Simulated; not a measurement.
## BaZn under strong compression

```
CELL_PARAMETERS angstrom
4.07851 0.00000 0.00000
0.00000 4.07851 0.00000
0.00000 0.00000 4.07851
ATOMIC_POSITIONS crystal
Ba 0.00000 0.00000 0.00000
Zn 0.50000 0.50000 0.50000
```

The base volume is that of a database entry, with shape and atoms relaxed on PAW files at held volume, so it needn't be at zero pressure; the structure needn't be the stable phase, at rest or compressed.

Its volume is scaled, and at each volume shape and atoms are relaxed on PAW files; all methods then take that cell.

All numbers are r²SCAN results (scalar-relativistic) from the program, with a Γ-centred 9×9×9 k mesh, Fermi–Dirac smearing of 0.05 eV, no spin polarisation. Methods: LAPW: all electrons, basis error target 1 meV/atom; PAW: frozen-core files, cutoff 500 eV; crystal datasets: all electrons, by PAW datasets that the program makes for each cell.

Energies are extrapolated to zero smearing and count from the unscaled cell; pressure is positive in compression; gaps take the mesh and a band path. No temperature or zero-point motion is included.

Spin–orbit coupling is left out, which matters for the heavy atoms. The PAW files were made under PBE.

```tsv
V/V0	V (Å³/atom)	P LAPW (GPa)	ΔE LAPW (eV/atom)	P PAW − LAPW (GPa)	ΔE PAW − LAPW (meV/atom)	space group	shortest distance (Å)
1.00	33.92	-0.02	0.000	0.00	0.0	Pm-3m	3.532
0.90	30.53	2.98	0.029	-0.01	-0.1	Pm-3m	3.410
0.65	22.05	22.9	0.597	-0.02	-0.6	Pm-3m	3.060
0.55	18.66	44.5	1.286	-0.04	-1.1	Pm-3m	?
```

Q: Give the missing entry: row "0.55", column "shortest distance (Å)".

A: 2.894.

Q: At the smallest volume, how far do crystal datasets lie from LAPW in pressure?

A: crystal datasets: 0.00 GPa, on a LAPW pressure of 44.5 GPa.

Cost: 9 timed runs behind this (inputs of 2 atoms) needed 7.5 to 14 s of wall time each (median 9.6 s), on one thread of Arm Neoverse V2. Launch command: `dft run input.yaml --threads 1 --pin off --max-ram 2048MiB --backend cpu --events-out ev --progress --plain --runs-dir out`. The hosts were shared, and the program was a development build.
